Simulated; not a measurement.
All numbers below come from DFT PBE, scalar-relativistic, plane waves, PAW. Settings: cutoff 420 eV, Γ-centred meshes spaced at most about 0.3 Å⁻¹, and about 0.25 Å⁻¹ or finer for metals (2π included), Gaussian smearing. No spin polarisation.

Each guess is relaxed in cell and atoms at zero pressure, on a coarse mesh first where it starts far from rest and then on a converged one. The steps can't lower the symmetry of the start, but it can rise. Energies are static (0 K, no zero-point motion).

Two unrelaxed guesses for SiB₂:

Guess 1.

```yaml
crystal:
  lattice:
    - [2.86283, 0.00000, 0.00000]
    - [-1.43141, 2.47928, 0.00000]
    - [0.00000, 0.00000, 4.35485]
  atoms:
    - { symbol: Si, position: [0.66667, 0.33333, 0.00000] }
    - { symbol: B, position: [0.00000, 0.00000, 0.30755] }
    - { symbol: B, position: [0.00000, 0.00000, 0.69245] }
```

Guess 2.

```yaml
crystal:
  lattice:
    - [-1.61248, 2.07913, 2.28070]
    - [1.61248, -2.07913, 2.28070]
    - [1.61248, 2.07913, -2.28070]
  atoms:
    - { symbol: Si, position: [0.00000, 0.00000, 0.00000] }
    - { symbol: B, position: [0.37124, 0.50000, 0.87124] }
    - { symbol: B, position: [0.62876, 0.50000, 0.12876] }
```

Question: Do they relax into the same structure? If not, which is lower?

Answer: No. Guess 2 ends lower, by 248 meV/atom. Guess 1: P-6m2 at 10.3 Å³/atom → P-6m2 at 10.3 Å³/atom; Guess 2: Immm at 10.2 Å³/atom → Immm at 9.7 Å³/atom. Counting B atoms around Si (those within 1.25 times the shortest such distance or 1.15 times the sum of covalent radii), the end of guess 1 has Si 6 and the end of guess 2 has Si 8. The end of guess 1 and the end of guess 2 both hold B–B pairs. End of guess 1. Conventional cell: a = 2.801 Å, c = 4.535 Å. Si has 6 B at 2.17 Å; B has 1 B at 1.65 Å and 3 Si at 2.17 Å. End of guess 2. Conventional cell: a = 2.998 Å, b = 4.136 Å, c = 4.676 Å. Si is surrounded by 8 B at 2.14–2.22 Å; B is surrounded by 1 B at 1.63 Å and 4 Si at 2.14–2.22 Å.

Ends held by symmetry can be saddle points. Neither end is the lowest form computed: that has space group R3m (No. 160) and lies 0.31 eV/atom below the better end. Even the lowest of the cells shown lies +0.72 eV/atom against the elements. Some candidate types were left out of the draw beforehand, so a known form may be missing.
